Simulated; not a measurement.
Level of theory: DFT, PBE, scalar-relativistic, no spin polarisation; plane waves to 420 eV with PAW datasets, Γ-centred 6×6×10 mesh, 0.05 eV Gaussian smearing; PAW files: the program's generated set soft_2.

The calculation on XSe, where X is one element, gave:

```yaml
Space_group: P4/mmm (No. 123)
Conventional_cell: a = 3.720 Å, b = 3.720 Å, c = 3.701 Å, α = 90.00°, β = 90.00°, γ = 90.00°
Volume: 25.61 Å³/atom
Band_gap: zero (metallic)
Density_of_states_at_the_Fermi_level: 1.2 states/(eV·atom)
Bader_charges: X 1.25; Se -1.25 e
f_electrons_orthogonalised_atomic_orbitals: X 0.21
Formation_energy_from_the_elements_0_K_uncorrected: -1.75 eV/atom
Bulk_modulus_Birch–Murnaghan: 69 GPa
Pressure_derivative_B0′: 4.4
```

Sites: X on 1d, Se on 1a.

Problem. Which element is X?
A. Pr
B. Ce
C. La
D. Cs

Solution. C. X is La, so the compound is LaSe.

This is a trial structure; measured cells of the compound in the Crystallography Open Database are in space group Fm-3m (rock salt).

For elements this heavy, spin–orbit coupling would shift levels and gaps; it isn't included here.

Wall-clock times with 4 atoms in the input, where recorded: PBE fixed-volume relaxation (7 runs), 14 to 17 s each; PBE single point, 33 s. They ran on 2 threads of Arm Neoverse V1. Each time covers all that its run computed. The hosts were shared, so the times are rough. The program was a development build.
